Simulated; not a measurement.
# 6 guesses for Al₃B₂P and where they end

Method: DFT PBE, scalar-relativistic, plane waves, PAW. All cells share a 420 eV cutoff and Γ-centred k meshes spaced at most about 0.3 Å⁻¹ (about 0.25 or finer for metals, 2π included). No spin polarisation in the final relaxations.

Each guess was relaxed in cell and atoms at zero pressure, within the symmetry of its start. All energies are static (0 K, no zero-point motion). Coordination counts B or P atoms around Al (for each partner element, those within 1.25 times its shortest distance or 1.15 times the sum of covalent radii, where it is the nearest in units of that sum or under 1.3; the shortest distance is added where it exceeds 1.18 times the sum of covalent radii; a slash parts the counts of unlike sites).

```
guess      made from  start group  V start (Å³/atom)  end group  V end (Å³/atom)  coordination at the end  gap on mesh (eV)  E over the lowest end (meV/atom)
    1   ErB2Ir3 type         C2/m               13.1     P6/mmm             14.0                     Al 4                 0                               188
    2   HoB2Ru3 type       P6/mmm               13.3     P6/mmm             14.0                     Al 4                 0                               195
    3  Ce2Si3Ni type        P-6m2               13.5          ?                ?                        ?                 ?                                 ?
    4   Mn2NiO3 type        P-3m1               14.1      P-3m1             13.0                     Al 6                 0                                 0
    5    random cell         Cmmm               15.7       Cmmm             20.4        Al 4/4 from 2.9 Å                 0                               755
    6    random cell       P6/mmm               16.4     P6/mmm             21.3          Al 2 from 2.7 Å                 0                               639
```

Guess 3 as it starts:

Space group P-6m2 (No. 187). a = 3.625 Å, b = 3.625 Å, c = 7.131 Å, α = 90.00°, β = 90.00°, γ = 120.00°
| atom | site | symmetry | x | y | z |
| --- | --- | --- | --- | --- | --- |
| Al | 1f | -6m2 | 0.6667 | 0.3333 | 0.5000 |
| Al | 1a | -6m2 | 0.0000 | 0.0000 | 0.0000 |
| Al | 1b | -6m2 | 0.0000 | 0.0000 | 0.5000 |
| B | 2h | 3m. | 0.3333 | 0.6667 | 0.2428 |
| P | 1e | -6m2 | 0.6667 | 0.3333 | 0.0000 |

Q: Fill in the missing row: what does this guess relax into, and where does it rank?

A: It ends in space group P-6m2 (No. 187), with a = 4.331 Å, c = 5.370 Å, 14.5 Å³/atom and no gap. It lies 0.59 eV/atom over the lowest end, above guess 2 and below guess 6. Counting B or P atoms around Al, this end has Al 3/6 from 2.6 Å/8 and the lowest (guess 4) has Al 6. This end holds B–B pairs (shortest 1.63 Å); in the lowest (guess 4) the shortest B–B distance is 3.02 Å.

```xyz
6
Lattice="4.3308 0.0000 0.0000 -2.1654 3.7506 0.0000 0.0000 0.0000 5.3698" Properties=species:S:1:pos:R:3 pbc="T T T"
Al    2.1654    1.2502    2.6849
Al    0.0000    0.0000    0.0000
Al    0.0000    0.0000    2.6849
B     0.0000    2.5004    1.8678
B     0.0000    2.5004    3.5020
P     2.1654    1.2502    0.0000
```

Formation energies are uncorrected and refer to the elements' standard structures at the same level. The references include black phosphorus.

Q: Is the lowest end bound against the elements?

A: No: its formation energy is +0.30 eV/atom. A positive value: parting into the elements would lower its energy.

For metals, differences of a few meV/atom aren't resolved. The reference form of P is held partly by dispersion forces, which this level lacks. Cells relaxed within their symmetry can be saddle points. A lower structure may well exist outside this small set. Some types were kept out of the candidates beforehand, so the set may lack a known form.

Time and hardware: 6 of the runs behind this (PBE cell relaxation; inputs of 6 atoms) took 29 s to 2.3 min of wall time each (median 76 s), on one thread of Arm Neoverse V1. Launch command: `dft run input.yaml --threads 1 --pin off --max-ram 2560MiB --backend cpu --events-out ev --progress --plain --runs-dir out`. The hosts were shared with other jobs. The program was a development build.
